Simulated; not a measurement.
AgI in the zincblende structure, relaxed with r2SCAN. The symmetry is F-43m (No. 216, cubic); conventional cell a = 6.577 Å, 35.57 Å³ an atom. Ag is surrounded by 4 I at 2.85 Å; I is surrounded by 4 Ag at 2.85 Å.

The axes x, y and z are those of this cell:
```xyz
2
Lattice="0.0000 3.2886 3.2886 3.2886 0.0000 3.2886 3.2886 3.2886 0.0000" Properties=species:S:1:pos:R:3 pbc="T T T"
Ag    0.0000    0.0000    0.0000
I     1.6443    1.6443    1.6443
```

Unstrained: With PBE the gap is 1.341 eV and direct, at Γ. The r2SCAN gap is direct at Γ: 1.823 eV. HSE06 gives a direct gap of 2.506 eV at Γ. Meshes: PBE 6×6×6, r2SCAN 6×6×6, HSE06 4×4×4. Strains are changes of length per length. After each strain the atoms were relaxed again with r2SCAN within the symmetry that the strain leaves, so tilts or polar shifts that break it weren't tested; points keep the names that they have in the unstrained zone. (Simulation; spin polarisation is off.)

Problem. Estimate what isotropic +1.44 % on every length does to the gap.

Solution. PBE: the gap goes from 1.341 to 1.344 eV (+0.003 eV). r2SCAN: the gap goes from 1.823 to 1.826 eV (+0.003 eV). HSE06: the gap goes from 2.506 to 2.514 eV (+0.008 eV). The r2SCAN energy rises by 5.7 meV an atom.

Problem. Apply uniaxial -2.75 % along x, other directions held. How far does the gap move, against the unstrained cell?

Solution. PBE: the gap goes from 1.341 to 1.309 eV (-0.032 eV); with r2SCAN the top three valence levels at Γ, degenerate before, become 1+2 from the top over 47 meV. r2SCAN: the gap goes from 1.823 to 1.792 eV (-0.031 eV). HSE06: the gap goes from 2.506 to 2.469 eV (-0.037 eV). The r2SCAN energy rises by 2.8 meV an atom.

Problem. Apply uniaxial +5.68 % along z, other directions held. How far does the gap move, against the unstrained cell?

Solution. PBE: the gap goes from 1.341 to 1.314 eV (-0.027 eV); with r2SCAN the top three valence levels at Γ, degenerate before, become 2+1 from the top over 100 meV. r2SCAN: the gap goes from 1.823 to 1.796 eV (-0.027 eV). HSE06: the gap goes from 2.506 to 2.482 eV (-0.024 eV). The r2SCAN energy rises by 11.0 meV an atom.

No spin-orbit coupling is included; it can move band edges with weight on the heavy atoms by tenths of an eV.

The meshes of the hybrids are coarse, so their gaps aren't converged to the digits shown.

The splittings at Γ are without spin-orbit coupling, which regroups them where it is of like size or larger.

Wall-clock times with 2 atoms in the input: PBE single point (4 runs), 1.4 to 3.6 s each; r2SCAN single point (4 runs), 3 to 8.3 s each; HSE06 single point (4 runs), 21 to 62 s each. They ran on 2 to 4 threads of Arm Neoverse N1 (where recorded). Launch command of the longest: `dft run input.yaml --threads 2 --pin off --max-ram 2211MiB --backend cpu --events-out ev --progress --plain --runs-dir out`. Each time covers all that its run computed. Some hosts were shared, and the program was a development build.
